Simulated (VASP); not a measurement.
# CdS: G0W0 on PBE, by tags set and frequency points

CdS, Pmmn (no. 59), 4 atoms in the cell. PBE, GW; PAW potentials Cd_GW, S_GW (PBE set).

| Tags set | Frequency points | Quasiparticle gap on the mesh (eV) | Gap of the starting point on the mesh (eV) | Quasiparticle gap at the zone centre (eV) | Starting gap at the zone centre (eV) | Correction of the gap between the band edges on the mesh (eV) |
|---|---|---|---|---|---|---|
| NOMEGA = 48, OMEGAMAX left out | 48 | 0.69 | 0.15 | 1.21 | 0.63 | 0.54 |
| NOMEGA = 48, OMEGAMAX = 30 | 48 | 0.64 | 0.15 | 1.14 | 0.63 | 0.48 |
| NOMEGA = 96, OMEGAMAX left out | 96 | 0.62 | 0.15 | 1.13 | 0.63 | 0.47 |
| NOMEGA = 96, OMEGAMAX = 30 | 96 | 0.61 | 0.15 | 1.12 | 0.63 | 0.46 |
| NOMEGA = 96, OMEGAMAX = 20 | 96 | 0.60 | 0.15 | 1.10 | 0.63 | 0.45 |
| NOMEGA = 96, OMEGAMAX = 60 | 96 | 0.66 | 0.15 | 1.17 | 0.63 | 0.51 |
| NOMEGA = 200, OMEGAMAX left out | 200 | 0.61 | 0.15 | 1.11 | 0.63 | 0.45 |
| NOMEGA = 200, OMEGAMAX = 30 | 200 | 0.61 | 0.15 | 1.13 | 0.63 | 0.45 |

Limits: this is another structure than the stable one of the compound; the starting gap is close to zero, so the screening is too strong; the gaps are those between levels on the mesh, so a band edge that lies off it isn't seen.

## Input of the first row

INCAR.step1:
```
PREC = Accurate
ENCUT = 300
ISMEAR = 0
SIGMA = 0.05
LASPH = True
LREAL = False
GGA = PE
ALGO = Normal
EDIFF = 1E-8
NELM = 150
LWAVE = True
LCHARG = False
```

INCAR.step2, as INCAR.step1 but for:
```
- ALGO = Normal
- NELM = 150
+ ALGO = Exact
+ NELM = 1
+ ISTART = 1
+ NBANDS = 208
+ LOPTICS = True
```

INCAR.step3:
```
PREC = Accurate
ENCUT = 300
ISMEAR = 0
SIGMA = 0.05
LASPH = True
LREAL = False
GGA = PE
ALGO = EVGW0
NBANDS = 208
NBANDSGW = 22
ENCUTGW = 100
NOMEGA = 48
PRECFOCK = Fast
ISTART = 1
LWAVE = False
LCHARG = False
NELMGW = 1
```

KPOINTS:
```
k-points
0
Gamma
  2 1 2
```

POSCAR:
```
CdS
1.0
    3.8984360000      0.0000000000      0.0000000000
    0.0000000000      5.5114920000      0.0000000000
    0.0000000000      0.0000000000      3.8981040000
Cd S
2 2
Direct
    0.0000000000      0.0000000000      0.7569740000
    0.5000000000      0.5000000000      0.2430260000
    0.0000000000      0.5000000000      0.7448370000
    0.5000000000      0.0000000000      0.2551630000
```

Commands (each step's output is kept before the next begins):
```
cat potpaw_PBE.64/Cd_GW/POTCAR potpaw_PBE.64/S_GW/POTCAR > POTCAR
cp INCAR.step1 INCAR
mpirun -np 4 vasp_std > vasp.out
cp INCAR.step2 INCAR
mpirun -np 4 vasp_std > vasp.out
cp INCAR.step3 INCAR
mpirun -np 4 vasp_std > vasp.out
```

Changes of the last row against the first:
```
(step 3)
- NOMEGA = 48
+ NOMEGA = 200
+ OMEGAMAX = 30
```

VASP 6.6.1 took 35 s on 4 cores (Intel Xeon Platinum 8488C (Sapphire Rapids)), a shared host.
